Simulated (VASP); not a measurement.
A run of VASP 6.6.1:

INCAR

```
ALGO     = Fast           # electronic algorithm
EDIFF    = 1E-4           # SCF threshold, eV
EDIFFG   = -0.08          # ionic threshold
ENCUT    = 520            # plane-wave cutoff, eV
GGA      = PE             # functional
IBRION   = 2              # ionic algorithm
ISIF     = 3              # what is computed and relaxed
ISMEAR   = 0              # smearing method
ISPIN    = 2              # spin polarisation
KPAR     = 4            
LASPH    = T              # aspherical terms in the spheres
LCHARG   = F              # write CHGCAR
LMAXMIX  = 4              # l up to which the mixer works
LORBIT   = 11             # projections on sites
LREAL    = F              # projectors in reciprocal space
LWAVE    = F              # write WAVECAR
MAGMOM   = 4 4 4 0 0 0 0  # initial moments
NELM     = 60             # most SCF steps
NSW      = 24             # ionic steps
PREC     = Normal         # precision mode
SIGMA    = 0.15           # smearing width, eV
```

KPOINTS

```
k-points
0
Gamma
  5 5 3
```

File POSCAR:

```
Mn3B4
1.0
    4.1055445200      0.0000000000      0.0000000000
   -2.0527722600      3.5555058500      0.0000000000
    0.0000000000      0.0000000000      5.7129863300
Mn B
3 4
Direct
    0.3333333300      0.6666666700      0.0000000000
    0.6666666700      0.3333333300      0.0000000000
    0.0000000000      0.0000000000      0.5000000000
    0.3333333300      0.6666666700      0.5000000000
    0.6666666700      0.3333333300      0.5000000000
    0.0000000000      0.0000000000      0.1698004500
    0.0000000000      0.0000000000      0.8301995500
```

Potentials or basis: VASP PAW PBE potentials, release 64 (Mn_pv, B).

Command:

```console
$ cat potpaw_PBE.64/Mn_pv/POTCAR potpaw_PBE.64/B/POTCAR > POTCAR
$ mpirun -np 4 vasp_std > vasp.out
```

Hardware: 4 MPI ranks on Intel(R) Xeon(R) Platinum 8488C (Sapphire Rapids) (shared host).

Problem. Estimate the wall time of this run.

Solution. It took 2.3 min on 4 MPI ranks on Intel(R) Xeon(R) Platinum 8488C (Sapphire Rapids), on a shared host, peak memory 0.18 GiB a rank. Counts: scf iterations 155, k points 10, ion steps 13.
